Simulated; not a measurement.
Calculated core-level photoemission for BH3

Cell: a COD entry, ions relaxed with PBE at fixed cell, repeated to a supercell; a hole's nearest image is 6.2 Å away.

Space group P2_1/c (No. 14); a = 4.4043, b = 6.5007, c = 6.2445 Å, β = 117.40°.

| site | Wyckoff | site symmetry | x | y | z |
| --- | --- | --- | --- | --- | --- |
| B1 | 4e | 1 | 0.6416 | 0.5410 | 0.6450 |
| H9 | 4e | 1 | 0.5954 | 0.4902 | 0.8117 |
| H17 | 4e | 1 | 0.3580 | 0.6239 | 0.4778 |
| H25 | 4e | 1 | 0.8781 | 0.6475 | 0.6732 |

One atom of each set is listed; the run and its k-mesh use a cell of 32 atoms with edges of 8.81, 6.50, 6.24 Å.

The numbers come from a DFT calculation (PBE, plane waves and PAW, scalar-relativistic, 420 eV cutoff, Γ-centred 3×3×4 k-points, fixed occupations).

Each value is a total-energy difference between the cell with one core hole and the ground state (ΔSCF), counted from the top of the valence band. The cell with the hole is spin-polarised, as the shell with the hole is left with one unpaired spin. The periodic images are corrected with the calculated ε∞ = 2.06, 2.05, 2.27.

Question: Give the B 1s lines of each distinct site.

Answer: 

| line | atom | first shell | E_B (eV) |
| --- | --- | --- | --- |
| B 1s | 1 | 4 H at 1.19–1.32 Å, 1 B at 1.74 Å | 186.7 |

Absolute PBE values can be off by an eV or more. Multiplets, satellites and widths aren't calculated.

Time and hardware: the run behind this (32 atoms in its input) needed 1.8 min on one thread of Arm Neoverse V2. Launch command: `dft run input.yaml --threads 1 --pin off --max-ram 2560MiB --backend cpu --events-out ev --progress --plain --runs-dir out`. The host was shared, and the program was a development build.
